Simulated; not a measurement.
The cell is SnFCl as a Janus 2H monolayer; cell and atoms were relaxed with r2SCAN. In-plane lattice: a = 3.802 Å, b = 3.802 Å, γ = 120.0°; thickness between the outer nuclei 2.93 Å. Around Sn lie 3 F at 2.46 Å and 3 Cl at 2.86 Å; around F lie 3 Sn at 2.46 Å and 1 Cl at 2.93 Å; around Cl lie 3 Sn at 2.86 Å and 1 F at 2.93 Å.

4 runs of the program on this cell differ in the functional (and in the settings that go with it). Levels are in eV from each run's valence top; v1 is the last filled band, c1 the first empty one.

Run A, mean stress +0.3 N/m (compression positive):
```
     point     v4     v3     v2     v1    c1    c2
         Γ  -3.20  -1.44  -1.44  -1.21  4.86  7.65
         M  -4.06  -2.16  -1.94  -0.34  4.12  6.55
         K  -3.86  -2.91  -1.96   0.00  4.53  6.70
M–K (0.20)  -4.04  -2.19  -1.99  -0.29  4.17  6.59
```

Run B, mean stress 0.0 N/m (compression positive):
```
     point     v4     v3     v2     v1    c1    c2
         Γ  -2.63  -1.35  -1.35  -1.16  3.58  6.13
         M  -3.65  -1.88  -1.81  -0.32  2.82  5.12
         K  -3.48  -2.67  -1.71   0.00  3.18  5.31
M–K (0.20)  -3.63  -1.96  -1.80  -0.27  2.87  5.17
```

Run C, mean stress -0.1 N/m (compression positive):
```
     point     v4     v3     v2     v1    c1    c2
         Γ  -2.93  -1.43  -1.43  -1.19  4.19  6.83
         M  -3.87  -2.04  -1.90  -0.33  3.40  5.78
         K  -3.68  -2.82  -1.86   0.00  3.78  5.97
M–K (0.20)  -3.85  -2.09  -1.93  -0.28  3.45  5.83
```

Run D, mean stress -1.7 N/m (compression positive):
```
     point     v4     v3     v2     v1    c1    c2
         Γ  -2.36  -1.08  -1.08  -1.05  3.10  5.70
         M  -3.41  -1.61  -1.53  -0.32  2.56  4.70
         K  -3.25  -2.42  -1.43   0.00  2.93  4.87
M–K (0.20)  -3.39  -1.70  -1.52  -0.27  2.60  4.75
```

Question: Match the runs to LDA, r2SCAN, r2SCANh, PBE0.

Answer: A is PBE0, B is r2SCAN, C is r2SCANh, D is LDA. In order of the gap: LDA 2.56, r2SCAN 2.82, r2SCANh 3.40, PBE0 4.12 eV.

The cell comes from a prototype generator: it can be a known phase or a hypothetical one. Spin polarisation is off.

The runs are scalar-relativistic, without spin-orbit coupling.

The program warns that its thresholds are loose for a hybrid's stress.

The meshes of the hybrids are coarse, so their gaps aren't converged to the digits shown.

For some runs the program warns that the potential is rough where the density is thin, which bears on empty states near the vacuum.

Wall time of the runs with 3 atoms in the input: LDA single point, 6.5 s; PBE band structure, 7.3 s; r2SCAN single point, 15 s; r2SCAN relaxation, 51 s; PBE relaxation, 69 s; PBE0 single point, 2.9 min; r2SCANh single point, 3.2 min. They ran on 4 threads of Intel Xeon Platinum 8259CL (Skylake/Cascade Lake). Launch command: `dft run input.yaml --threads 4 --pin off --max-ram 5529MiB --backend cpu --events-out ev --progress --plain --runs-dir out`. Each time covers all that its run computed. The hosts were shared with other jobs. The program was a development build.
